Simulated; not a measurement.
Single point with r2SCAN, no spin polarisation. Cutoff 500 eV, PAW datasets, 12×12×12 Γ-centred k mesh, fermi-dirac filling (width 0.0184 eV).

Computed maps in the lattice plane spanned by a (left to right, 3.71 Å, 11 points from zero) and b (bottom to top, 3.71 Å, 11 points from zero), 90° apart, at height 0.500 along c. The fields are smooth PAW ones with compensation charges, not the true ones near nuclei.

Valence density. Digits on a logarithmic scale: 0 up to 0.03 e/Å³, each further digit a factor of 1.6, 9 from 1.3 e/Å³ up:
```
68999655555
69999855555
79999965555
69999755555
56897655655
55565567986
65555579999
75555699999
65555589999
65555569998
56676556766
```

ELF. Ten even steps from '0' (0.17) to '9' (0.69):
```
00120023223
01573003442
02794103442
00342013333
20010031002
22001300100
03333102430
02443014972
02443003751
03223200210
30000220000
```

Q: The cell is SiNi$_{2}$. Which atoms lie within 0.2 Å of this plane, and where (fractions of a and b)?

A: Ni at (0.75, 0.25), Ni at (0.25, 0.75). The whole cell:
```
CELL_PARAMETERS angstrom
0.00000 3.70562 0.00000
3.70562 0.00000 0.00000
1.85281 1.85281 -2.79845
ATOMIC_POSITIONS crystal
Ni 0.75000 0.25000 0.50000
Ni 0.25000 0.75000 0.50000
Si 0.00000 0.00000 0.00000
```

Origin: a known structure type with other elements, at an estimated volume, so it need not be a known compound. Caveats: no spin polarisation, so a magnetic state may lie lower.

Run time: the run behind this (3 atoms in its input) took 29 s on one thread (processor not recorded). The program was a development build.
